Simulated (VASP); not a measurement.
# GaN, infrared activities and static dielectric tensor: which settings are enough?

GaN, F-43m (no. 216), 2 atoms in the cell. PBEsol, infrared activities and static dielectric tensor; PAW potentials Ga_d, N (PBE set). VASP 6.6.1.

Wanted: optical frequencies within 3 cm⁻¹; ion-clamped dielectric constant, mean within 1 %; static dielectric constant, mean within 3 %; Born charges within 0.03 e.

Geometry: relaxed with this functional.

POSCAR:
```
GaN
1.0
    0.0000000000      2.2477568900      2.2477568900
    2.2477568900      0.0000000000      2.2477568900
    2.2477568900      2.2477568900      0.0000000000
Ga N
1 1
Direct
    0.0000000000      0.0000000000      0.0000000000
    0.2500000000      0.2500000000      0.2500000000
```

The series start from k mesh: 10x10x10; Plane-wave cutoff (eV): 520; SCF threshold (eV): 1e-8; Method: perturbation theory (IBRION 8, LEPSILON); Projectors in real space: False. Each series keeps the choices made before it, and each single choice may use up half of a tolerance.

## k mesh

| k mesh | Optical frequencies, largest deviation (cm⁻¹) | Ion-clamped dielectric constant, mean | Static dielectric constant, mean | Born charges, largest deviation (e) | Time (s) |
|---|---|---|---|---|---|
| 6x6x6 | 0.1 | 6.891 | 11.6 | 0.044 | 76 |
| 8x8x8 | 0.0 | 6.212 | 10.8 | 0.009 | 110 |
| 10x10x10 | 0.0 | 6.023 | 10.59 | 0.002 | 156 |
| 12x12x12 | 0.0 | 5.961 | 10.52 | 0.001 | 218 |
| 16x16x16 (reference) | 0.0 | 5.929 | 10.48 | 0.000 | 448 |

Chosen: 16x16x16; the next looser run is off by more than half of the tolerance, so convergence isn't shown beyond this value.

## Plane-wave cutoff (eV)

| Plane-wave cutoff (eV) | Optical frequencies, largest deviation (cm⁻¹) | Ion-clamped dielectric constant, mean | Static dielectric constant, mean | Born charges, largest deviation (e) |
|---|---|---|---|---|
| 320 | 0.7 | 5.992 | 10.49 | 0.018 |
| 400 | 0.7 | 5.936 | 10.47 | 0.005 |
| 460 | 0.4 | 5.927 | 10.48 | 0.001 |
| 520 | 0.3 | 5.929 | 10.48 | 0.000 |
| 600 | 0.1 | 5.929 | 10.49 | 0.000 |
| 720 (reference) | 0.0 | 5.928 | 10.49 | 0.000 |

Chosen: 400, the loosest value from which every tighter one stays within half of the tolerance.

## SCF threshold (eV)

| SCF threshold (eV) | Optical frequencies, largest deviation (cm⁻¹) | Ion-clamped dielectric constant, mean | Static dielectric constant, mean | Born charges, largest deviation (e) |
|---|---|---|---|---|
| 1e-5 | 0.3 | 5.936 | 10.47 | 0.000 |
| 1e-6 | 0.0 | 5.936 | 10.47 | 0.000 |
| 1e-7 | 0.0 | 5.936 | 10.47 | 0.000 |
| 1e-8 (reference) | 0.0 | 5.936 | 10.47 | 0.000 |

Chosen: 1e-5.

## Method

| Method | Optical frequencies, largest deviation (cm⁻¹) | Ion-clamped dielectric constant, mean | Static dielectric constant, mean | Born charges, largest deviation (e) | SCF iterations | Time (s) |
|---|---|---|---|---|---|---|
| perturbation theory (IBRION 8, LEPSILON) | 0.0 | 5.936 | 10.47 | 0.000 | 108 | 260 |
| IBRION 6 with LEPSILON | 1.8 | 5.936 | 10.45 | 0.000 | 94 | 246 |
| IBRION 8, LEPSILON, LPEAD | 0.0 | 5.93 | 10.47 | 0.005 | 67 | 331 |

Chosen: perturbation theory (IBRION 8, LEPSILON); no other choice that stays within half of the tolerance saves 30 % of the time.

## Projectors in real space

| Projectors in real space | Optical frequencies, largest deviation (cm⁻¹) | Ion-clamped dielectric constant, mean | Static dielectric constant, mean | Born charges, largest deviation (e) | SCF iterations |
|---|---|---|---|---|---|
| False | 0.0 | 5.936 | 10.47 | 0.000 | 108 |
| Auto | 6.2 | 5.936 | 10.42 | 0.000 | 108 |

Chosen: False.

## All choices together

| Input | Optical frequencies, largest deviation (cm⁻¹) | Ion-clamped dielectric constant, mean | Static dielectric constant, mean | Born charges, largest deviation (e) |
|---|---|---|---|---|
| program defaults, k mesh 6x6x6 (naive) | 4.8 | 6.874 | 11.69 | 0.043 |
| chosen settings | 1.1 | 5.936 | 10.47 | 0.004 |
| reference settings throughout | 0.0 | 5.928 | 10.49 | 0.000 |

The chosen settings stay within the tolerance of the reference run, but the reference itself isn't shown to be converged in: k mesh.

Values of the reference run: Optical frequencies: 534.4, 534.4, 534.4 cm⁻¹.

## The input

INCAR:
```
ALGO = Normal
EDIFF = 1E-5
ENCUT = 400
GGA = PS
IBRION = 8
ISMEAR = 0
KPAR = 2
LASPH = True
LCHARG = False
LEPSILON = True
LREAL = False
LWAVE = False
NELM = 120
NSW = 1
PREC = Accurate
SIGMA = 0.02
```

KPOINTS:
```
Automatic mesh
0
Gamma
  16 16 16
  0 0 0
```

Commands:
```
cat potpaw_PBE.64/Ga_d/POTCAR potpaw_PBE.64/N/POTCAR > POTCAR
mpirun -np 2 vasp_std > vasp.out
```

Limits: differences of forces, stresses or dipoles magnify SCF noise, so a threshold of 1e-7 eV is safer than a looser one that happens to pass; the cell was relaxed beforehand at a higher cutoff and on a dense mesh; whether these settings would do for relaxing it wasn't tried.

The chosen input took VASP 6.6.1 260 s on 2 cores (Intel Xeon Platinum 8259CL @ 2.50GHz (Skylake/Cascade Lake)), a shared host.

## An input that fails: no ionic step asked, so no ionic term

It runs to its end, but its output holds no ionic response, so neither infrared activities nor a static dielectric tensor.

Changes against the starting input:
```
- IBRION = 8
- NSW = 1
+ IBRION = -1
+ NSW = 0
```
